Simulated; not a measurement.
## Computed properties of InGa3N4 (ordering on zincblende)

All numbers come from an electronic-structure code. Values at 0 K without nuclear motion; no magnetic order is allowed, and the phase may be a hypothetical one.

InGa3N4 as one 8-atom ordering (R3m) on the zincblende lattice, relaxed with r2SCAN. Space group R3m (No. 160), trigonal; conventional cell a = 3.263 Å, c = 32.238 Å, 12.39 Å³ an atom. Ga is surrounded by 4 N at 1.92–1.99 Å; Ga is surrounded by 4 N at 1.94–1.99 Å; Ga is surrounded by 4 N at 1.94–1.98 Å; In is surrounded by 4 N at 2.08–2.17 Å; N is surrounded by 4 Ga at 1.94–1.99 Å; N is surrounded by 3 Ga at 1.98 Å and 1 In at 2.17 Å; N is surrounded by 1 Ga at 1.92 Å and 3 In at 2.08 Å.

```
CELL_PARAMETERS angstrom
1.63167 0.94205 10.74596
-1.63167 0.94205 10.74596
0.00000 -1.88409 10.74596
ATOMIC_POSITIONS crystal
Ga 0.99668 0.99668 0.99668
Ga 0.25030 0.25030 0.25030
Ga 0.50384 0.50384 0.50384
In 0.75047 0.75047 0.75047
N 0.31057 0.31057 0.31057
N 0.56415 0.56415 0.56415
N 0.81782 0.81782 0.81782
N 0.05616 0.05616 0.05616
```

Relaxed lattice by functional, symmetry kept:

| functional | k mesh | a (Å) | c (Å) | volume (Å³/atom) |
| --- | --- | --- | --- | --- |
| PBE | 8×8×8 | 3.301 | 32.562 | 12.80 |
| r2SCAN | 8×8×8 | 3.263 | 32.238 | 12.39 |

Gaps on the r2SCAN cell, each the least over its mesh and the special points:
```
  level    k mesh  gap (eV)    kind  edges  least direct gap (eV)        rough cost
    PBE  10×10×10      0.61  direct      Γ                   0.61   80 core-seconds
PBE+SOC  10×10×10      0.60  direct      Γ                   0.60    7 core-minutes
 r2SCAN  10×10×10      0.94  direct      Γ                   0.94  2.3 core-minutes
  HSE06     6×6×6      1.71  direct      Γ                   1.71   23 core-minutes
   PBE0     6×6×6      2.38  direct      Γ                   2.38   22 core-minutes
```
PBE, PBE+SOC: smearing of 0.02 eV; the others have fixed occupations.
Wave cutoffs: 420 eV, 500 eV (r2SCAN).
Costs come from shared machines and give only the order; PBE's includes the band path. The runs had 4 threads of Arm Neoverse V1, with other jobs on the host.

The HSE06 gap is direct at Γ: 1.71 eV. Spin-orbit coupling changes the PBE gap by -0.004 eV, to 0.60 eV.

r2SCAN covers 30 % of the step from PBE to HSE06, while HSE06 needs about 10 times r2SCAN's rough cost (on a coarser mesh). Spin-orbit coupling moves the least or the direct gap by up to 0.01 eV, so it can be left out where a tenth of an eV counts. Among these functionals the gap stays direct.

Only the levels marked +SOC include spin-orbit coupling.
